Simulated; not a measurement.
This Sc3AlN4 structure is the end of a relaxation. The cell was found from a structure generator's guess, not taken from experiment.

All numbers below come from DFT PBE, scalar-relativistic, plane waves, PAW. Cutoff 420 eV, Γ-centred mesh, Gaussian smearing, no spin polarisation.

```
Sc Al N
1.0
     3.36684    0.00000    0.00000
     0.00000    3.36684    0.00000
     0.00000    0.00000    9.56424
Sc Al N
3 1 4
Direct
  0.00000 0.00000 0.73652
  0.50000 0.50000 0.00000
  0.00000 0.00000 0.26348
  0.50000 0.50000 0.50000
  0.50000 0.00000 0.86797
  0.00000 0.50000 0.13203
  0.50000 0.00000 0.39449
  0.00000 0.50000 0.60551
```

The zero of energy is the elements' standard structures at the same level (N₂ as a molecule); no fitted shifts are applied.

(1) Find its symmetry and describe it.

(2) What is its formation energy per atom?

(3) Is it a metal?

## Answers

(1) P-4m2 (No. 115), with Sc and Al ordered on zinc blende sites. Conventional cell: a = 3.367 Å, c = 9.564 Å. Sc on a site of symmetry 2mm has 4 N at 2.10 Å; Sc on a site of symmetry -4m2 has 4 N at 2.10 Å; around Al lie 4 N at 1.96 Å; N on its first site has 4 Sc at 2.10 Å; 1 more site not described.

(2) −1.476 eV/atom.

(3) No, the gap on the 8×8×4 mesh is 2.01 eV.

The last run used an 8×8×4 mesh (in the run's order of axes) for its 8-atom cell and Gaussian smearing of 0.02 eV. Kohn–Sham gaps at this level usually fall short of measured ones. A structure relaxed within its symmetry needn't be a true minimum. Another cell of Sc3AlN4 relaxed alike, in Cmmm, lies 160 meV/atom lower, so this cell isn't the stable form at this level.

Wall-clock times with 8 atoms in the input, where recorded: PBE single point, 7.3 s; PBE cell relaxation (3 runs), 34 s to 1.8 min each. They ran on one thread of Intel Xeon at 2.7 GHz. Launch command: `dft run input.yaml --threads 1 --pin off --max-ram 2560MiB --backend cpu --events-out ev --progress --plain --runs-dir out`. The times give a sense of scale, and aren't a controlled comparison. The hosts were shared, and the program was a development build.
